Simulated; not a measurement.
A plane-wave DFT run (scalar-relativistic PAW potentials unless the input names others): input and command.

```yaml
crystal:
  lattice:
    - [2.8847893712, 1.66553392, 5.6423540785]
    - [-2.8847893712, 1.66553392, 5.6423540785]
    - [0.0, -3.3310678401, 5.6423540785]
  atoms:
    - { symbol: Li, position: [0.5979990268, 0.9020009732, 0.25] }
    - { symbol: Li, position: [0.25, 0.5979990268, 0.9020009732] }
    - { symbol: Li, position: [0.9020009732, 0.25, 0.5979990268] }
    - { symbol: Li, position: [0.4020009732, 0.0979990268, 0.75] }
    - { symbol: Li, position: [0.75, 0.4020009732, 0.0979990268] }
    - { symbol: Li, position: [0.0979990268, 0.75, 0.4020009732] }
    - { symbol: S, position: [0.0, 0.0, 0.0] }
    - { symbol: S, position: [0.5, 0.5, 0.5] }
basis:
  ecutwfc: 420
kpoints:
  mp_grid: { grid: [12, 11, 13] }
hamiltonian:
  xc: pbe
scf:
  occupations: { method: gaussian, width: 0.1 }
  max_iter: 80
output:
  forces: true
  eigenvalues: true
  stress: true
```

```bash
dft run input.yaml --threads 1 --pin off --max-ram 2560MiB --backend cpu --events-out ev --progress --plain --runs-dir out
```

Abridged log:
```
Warning: crystal.symmetry: narrowed to the stabiliser of the k-point mesh — unitary ops 12 → 2; excluded 10 operations that carry a point of the 12×11×13 mesh (shift [0, 0, 0]) off the mesh (the run samples exactly the mesh kpoints.mp_grid names, as under crystal.symmetry.detect: false, and its converged state has the mesh's symmetry, not the crystal's; ε∞, the Born charges and the force constants of a linear response (`dielectric:` by the response, `phonons.method: dfpt`) are averaged over those of the crystal's operations that the state keeps within a tolerance, where `mesh_tensors`, `unaver ...
Basis set: ecut = 420 eV, 3187 PW (Γ), exchange–correlation on 90×90×90 points (8 copies of the dense FFT grid, shifted against one another)
Bands: 23, of which v1, the nominal top of the filled ones, is band 15 counted from 1 (14 counted from 0)
Symmetry: 2 space group operations
k-points: 859 of 1716
SCF iter   1: F=—  HF=-3038.541660 eV  |F-HF|=—  |Δ(HF+E_count)|=         —  Δρ=1.89e-3  dr2=9.25e-3  ethr=1.77e-3  ⟨swp⟩=6.8  Hψ=104983  notcnv=0  defer=48
SCF iter   2: F=—  HF=-3038.539092 eV  |F-HF|=—  |Δ(HF+E_count)|=   2.57e-3  Δρ=1.21e-3  dr2=4.55e-3  ethr=3.08e-5  ⟨swp⟩=2.0  Hψ=28214  notcnv=0  defer=68
SCF iter   3: F=—  HF=-3038.539286 eV  |F-HF|=—  |Δ(HF+E_count)|=   1.94e-4  Δρ=3.40e-4  dr2=5.63e-4  ethr=1.52e-5  ⟨swp⟩=2.0  Hψ=25600  notcnv=0  defer=68
SCF iter   4: F=—  HF=-3038.539234 eV  |F-HF|=—  |Δ(HF+E_count)|=   5.19e-5  Δρ=1.11e-4  dr2=2.90e-5  ethr=1.88e-6  ⟨swp⟩=2.5  Hψ=23513  notcnv=0  defer=68
SCF iter   5: F=—  HF=-3038.539237 eV  |F-HF|=—  |Δ(HF+E_count)|=   3.31e-6  Δρ=2.89e-5  dr2=1.64e-6  ethr=9.66e-8  ⟨swp⟩=2.0  Hψ=24627  notcnv=0  defer=68
SCF iter   6: F=-3038.539239 eV  HF=-3038.539239 eV  |F-HF|=8.98e-8  |Δ(HF+E_count)|=   1.40e-6  Δρ=6.64e-6  dr2=9.32e-8  ethr=3.33e-10  ⟨swp⟩=7.5  Hψ=92966  notcnv=0
SCF 1 converged in 6 iterations: F = -3038.539239 eV  dr2 = 9.32e-8
SCF converged after 6 iterations
Free energy (F): -3038.539239 eV
Harris-Foulkes:  -3038.539239 eV  (|F-HF|=8.98e-8)
Internal energy: -3038.517191 eV  (E = F + TS)
E sigma→0 (E₀):  -3038.528215 eV
Entropy (-TS):   -0.022048 eV (-2.756 meV/atom)
Fermi energy:    2.774322 eV
--- Forces (eV/Å), atoms counted from 1 ---
  atom   1  Li     0.00157863     0.00000554    -0.00002302
  atom   2  Li    -0.00068636     0.00100357    -0.00010231
  atom   3  Li    -0.00078761    -0.00112645     0.00017289
  atom   4  Li    -0.00157863    -0.00000554     0.00002302
  atom   5  Li     0.00068636    -0.00100357     0.00010231
  atom   6  Li     0.00078761     0.00112645    -0.00017289
  atom   7  S      0.00000000     0.00000000     0.00000000
  atom   8  S      0.00000000     0.00000000     0.00000000
--- Stress (GPa, compression-positive) ---
       -0.009160      -0.001252       0.000932
       -0.001252      -0.007310       0.000246
        0.000932       0.000251      -0.015416
  P = ⅓ Tr σ = -0.0106 GPa (-0.106 kbar)
```

One setting here is unusual or wrong in general: a mesh that breaks the symmetry (kpoints.mp_grid.grid: [12, 12, 12] → [12, 11, 13]). For this cell it did little harm to the result: the run converged in 6 SCF iterations with an energy at zero smearing 0.04 meV/atom below the reference's, pressure -0.01 GPa, largest force 0.002 eV/Å, no gap on the mesh. The program drops the symmetry operations that the mesh breaks, which leaves more k-points to solve, 859 here. A reference run on usual settings, whose relaxation ended at this geometry, converged, and the end of its own relaxation has pressure -0.01 GPa, largest force 0.001 eV/Å, no gap on the mesh.

Time: 2.8 min on 1 thread of Arm Neoverse V2 (shared host), peak memory 2.2 GiB.